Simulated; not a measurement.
A crystal relaxed with r2SCAN has space group Fm-3m (No. 225) and a = 5.807 Å.

```json
{"atom": "Sn", "site": "4a", "x": "0.0000", "y": "0.0000", "z": "0.0000"}
{"atom": "Xx", "site": "4b", "x": "0.5000", "y": "0.0000", "z": "0.0000"}
```

The r2SCAN gap is indirect, 0.060 eV (L–W (0.10 of the way from L) to L–W (0.12 of the way from L)), below the direct gap of 0.062 eV at L–W (0.10 of the way from L). (So small a gap could close between the points sampled.) Least and direct gap differ so little that the kind isn't settled. The HSE06 gap is direct at L–W (0.10 of the way from L): 0.02 eV. (So small a gap could close between the points sampled.) Meshes: r2SCAN 8×8×8, HSE06 6×6×6.

Task: Which element is Xx?
A. S
B. Te
C. Se
D. O

Result: A. Xx is S: SnS in the rocksalt structure. Sn has 6 S at 2.90 Å; S has 6 Sn at 2.90 Å.

No spin polarisation. The prototype was imposed, so other structures may be more stable.

Spin-orbit coupling is left out.

Where an edge lies off the special points, it is a point of the mesh or the k point where a search put PBE's edge or least direct gap, reused for the other functionals, whose own edges may lie a little apart.

The meshes of the hybrids are coarse, so their gaps aren't converged to the digits shown.

Cost: 7 timed runs behind this (inputs of 2 atoms) took 0.8 to 59 s of wall time each (median 4.2 s), on 2 threads of Arm Neoverse V2. Among them: PBE band structure, 1.1 s; r2SCAN single point, 2.2 s; PBE relaxation, 4.2 s; r2SCAN relaxation, 6.6 s; HSE06 single point, 59 s. This isn't a like-for-like benchmark. The hosts were shared, and the program was a development build.
